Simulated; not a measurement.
All numbers below come from DFT PBE, scalar-relativistic, plane waves, PAW, and for the lanthanide a 4f-in-core norm-conserving potential. All cells share a 690 eV cutoff and Γ-centred k meshes spaced at most about 0.3 Å⁻¹ (about 0.25 or finer for metals, 2π included). No spin polarisation.

Each guess is relaxed in cell and atoms at zero pressure, on a coarse mesh first where it starts far from rest and then on a converged one. The steps can't lower the symmetry of the start, but it can rise. Energies are static (0 K, no zero-point motion).

Two unrelaxed guesses for SmIn₂As₃:

A.

Space group P-3m1 (No. 164). a = 4.016 Å, b = 4.016 Å, c = 9.831 Å, α = 90.00°, β = 90.00°, γ = 120.00°
| atom | site | symmetry | x | y | z |
| --- | --- | --- | --- | --- | --- |
| Sm | 1a | -3m. | 0.0000 | 0.0000 | 0.0000 |
| In | 2d | 3m. | 0.3333 | 0.6667 | 0.6560 |
| As | 2d | 3m. | 0.3333 | 0.6667 | 0.1659 |
| As | 1b | -3m. | 0.0000 | 0.0000 | 0.5000 |

B.

Space group P6/mmm (No. 191). a = 6.511 Å, b = 6.511 Å, c = 4.247 Å, α = 90.00°, β = 90.00°, γ = 120.00°
| atom | site | symmetry | x | y | z |
| --- | --- | --- | --- | --- | --- |
| Sm | 1a | 6/mmm | 0.0000 | 0.0000 | 0.0000 |
| In | 2c | -6m2 | 0.6667 | 0.3333 | 0.0000 |
| As | 3g | mmm | 0.5000 | 0.5000 | 0.5000 |

**Question.** Do they relax into the same structure? If not, which is lower?

**Answer.** No. A ends lower, by 0.50 eV/atom. A: P-3m1 at 22.9 Å³/atom → P-3m1 at 24.7 Å³/atom; B: P6/mmm at 26.0 Å³/atom → P6/mmm at 25.1 Å³/atom. Counting As atoms around In and Sm (those within 1.25 times the shortest such distance or 1.15 times the sum of covalent radii, 1.27 where that leaves under three; the shortest distance is added where it exceeds 1.18 times the sum of covalent radii), the end of A has Sm 6, In 6 and the end of B has Sm 12 from 3.9 Å, In 6 from 3.1 Å. End of A. Conventional cell: a = 4.151 Å, c = 9.940 Å. Around Sm lie 6 As at 2.96 Å; In has 6 As at 2.87–2.91 Å; As on a site of symmetry 3m is surrounded by 3 In at 2.87 Å and 3 Sm at 2.96 Å; 1 more site not described. End of B. Conventional cell: a = 5.772 Å, c = 5.212 Å. Sm is surrounded by 6 In at 3.33 Å and 12 As at 3.89 Å; In has 6 As at 3.09 Å, 3 In at 3.33 Å and 3 Sm at 3.33 Å; around As lie 4 As at 2.89 Å and 4 In at 3.09 Å.

Ends held by symmetry can be saddle points.

The lanthanide is trivalent by construction, without f bands, f moments or other valences.
